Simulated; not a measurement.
## Na2Au: before and after

Method: DFT PBE, scalar-relativistic, plane waves, PAW. Settings: cutoff 420 eV, Γ-centred meshes no coarser than 0.19 Å⁻¹ for metals and 0.3 Å⁻¹ for insulators (2π included), Gaussian smearing.

The start was the cuprite type (Pn-3m, No. 224), relaxed within its symmetry. A cell of 6 atoms (1 times the primitive one) was then disturbed at random, relaxed without symmetry and relaxed once more on a fine mesh. For metals, differences of a few meV/atom aren't resolved. Spin–orbit coupling is left out.

Before:

```
Na Au
1.0
     6.43954    0.00000    0.00000
     0.00000    6.43954    0.00000
     0.00000    0.00000    6.43954
Na Au
4 2
Direct
  0.25000 0.25000 0.25000
  0.25000 0.75000 0.75000
  0.75000 0.75000 0.25000
  0.75000 0.25000 0.75000
  0.00000 0.00000 0.00000
  0.50000 0.50000 0.50000
```

After:

```cif
data_structure
_symmetry_space_group_name_H-M 'Fm-3m'
_symmetry_Int_Tables_number 225
_cell_length_a 7.0502
_cell_length_b 7.0502
_cell_length_c 7.0502
_cell_angle_alpha 90.000
_cell_angle_beta 90.000
_cell_angle_gamma 90.000
_cell_volume 350.44
loop_
_atom_site_label
_atom_site_type_symbol
_atom_site_symmetry_multiplicity
_atom_site_Wyckoff_symbol
_atom_site_fract_x
_atom_site_fract_y
_atom_site_fract_z
_atom_site_occupancy
Na1 Na 8 c 0.25000 0.25000 0.75000 1
Au1 Au 4 a 0.00000 0.00000 0.00000 1
```

Problem. Is this a distortion of the same structure or a reconstruction, and what lowers the energy?

Solution. A reconstruction, from Pn-3m (No. 224) to Fm-3m (No. 225). Each Au has on average 8 Na contacts in place of 4, longer on average (2.79 → 3.05 Å); Na–Na bonds form, at 3.53 Å. The result is the fluorite structure.

Problem. What does it gain?

Solution. 277 meV/atom, with the volume going from 44.51 to 29.20 Å³/atom. Against the elements the energy goes from 0.09 to -0.19 eV/atom.

Cost: 4 runs of about 18 core-minutes in all, on Intel Xeon Platinum 8259CL (Skylake/Cascade Lake) (shared hosts).